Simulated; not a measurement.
**Ti₂AlN₃: computed properties**

Theory: DFT PBE, scalar-relativistic, plane waves, PAW.

Cutoff 420 eV; k points 12×12×6 on the computed 6-atom cell (Γ-centred); Gaussian smearing, width 0.10 eV; no spin polarisation.

The structure is relaxed at this level of theory with its symmetry kept, and needn't be the ground state of this composition.

Space group P-3m1 (No. 164), trigonal, a = 2.961 Å, c = 7.313 Å. Ti has 6 N at 2.08–2.17 Å, 9 Ti at 2.91–2.96 Å and 3 Al at 3.01 Å; Al has 6 N at 2.05 Å, 6 Al at 2.96 Å and 6 Ti at 3.01 Å; N on a site of symmetry -3m is surrounded by 6 Ti at 2.08 Å; around N on a site of symmetry 3m lie 3 Al at 2.05 Å and 3 Ti at 2.17 Å.

| Property | Result |
| --- | --- |
| Volume per atom | 9.25 Å³ |
| Formation energy from the elements' standard states (uncorrected) | -1.495 eV/atom |
| Kohn–Sham band gap | none (metal) |
| Density of states at the Fermi level | 1.8 states/eV per cell |
| Orbital (Löwdin) character within 0.5 eV of the Fermi level | Ti 3d 82 %, N 2p 15 % |
| Bader charge by site (e) | Ti (2 in the cell) 1.74, Al (1 in the cell) 2.48, N (1 in the cell) -1.79, N (2 in the cell) -2.09 |

A magnetic start lost its moments in a first run, so spin was left out; other magnetic orders weren't tried.

The cell was found from a structure generator's guess, not taken from experiment. Löwdin shares on free-atom orbitals overweight diffuse shells.

Wall-clock times with 6 atoms in the input, where recorded: PBE single point (2 runs), 5.8 to 67 s each; PBE cell relaxation, 42 s. They ran on one thread of Intel Xeon at 2.7 GHz. Launch command: `dft run input.yaml --threads 1 --pin off --max-ram 2560MiB --backend cpu --events-out ev --progress --plain --runs-dir out`. The times give a sense of scale, and aren't a controlled comparison. The hosts were shared, and the program was a development build.
